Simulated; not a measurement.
Theory: DFT PBE, scalar-relativistic, plane waves, PAW. Settings: cutoff 420 eV, Γ-centred meshes spaced at most about 0.3 Å⁻¹, and about 0.25 Å⁻¹ or finer for metals (2π included), Gaussian smearing. No spin polarisation.

Each guess is relaxed in cell and atoms at zero pressure, on a coarse mesh first where it starts far from rest and then on a converged one. The steps can't lower the symmetry of the start, but it can rise. Energies are static (0 K, no zero-point motion).

Two unrelaxed guesses for Sc3SiF:

Guess 1.

```
CELL_PARAMETERS angstrom
4.12101 0.00000 0.00000
-2.06051 3.56890 0.00000
0.00000 0.00000 5.08758
ATOMIC_POSITIONS crystal
Sc 0.00000 0.00000 0.75525
Sc 0.00000 0.00000 0.24475
Sc 0.66667 0.33333 0.50000
Si 0.66667 0.33333 0.00000
F 0.33333 0.66667 0.50000
```

Guess 2.

```
CELL_PARAMETERS angstrom
4.27729 0.00000 0.00000
0.00000 4.27729 0.00000
0.00000 0.00000 4.57577
ATOMIC_POSITIONS crystal
Sc 0.50000 0.00000 0.67259
Sc 0.00000 0.50000 0.67259
Sc 0.50000 0.50000 0.25725
Si 0.50000 0.50000 0.78709
F 0.00000 0.00000 0.05727
```

Task: Which guess leads to the lower structure, and by how much?

Result: Guess 1 ends lower, by 164 meV/atom. Guess 1: P-6m2 at 15.0 Å³/atom → P-6m2 at 21.6 Å³/atom; Guess 2: P4mm at 16.7 Å³/atom → P4mm at 26.0 Å³/atom. Counting Sc or Si atoms around F (for each partner element, those within 1.25 times its shortest distance or 1.15 times the sum of covalent radii, where it is the nearest in units of that sum or under 1.3), the end of guess 1 has F 3 and the end of guess 2 has F 4. End of guess 1. Conventional cell: a = 3.517 Å, c = 10.070 Å. Sc on a site of symmetry 3m has 3 Si at 2.77 Å; around Si lie 6 Sc at 2.77 Å and 6 Si at 3.52 Å; F is surrounded by 3 Sc at 2.03 Å; 1 more site not described. End of guess 2. Conventional cell: a = 5.019 Å, c = 5.164 Å. Sc on a site of symmetry 2mm is surrounded by 2 F at 2.51 Å and 2 Si at 2.51 Å; around Si lie 6 Sc at 2.51–2.58 Å; F has 4 Sc at 2.51 Å; 1 more site not described.

Ends held by symmetry can be saddle points. Neither end is the lowest form computed: that has space group P6_3/mmc (No. 194) and lies 0.33 eV/atom below the better end. Some types were kept out of the candidates beforehand, so the set may lack a known form.
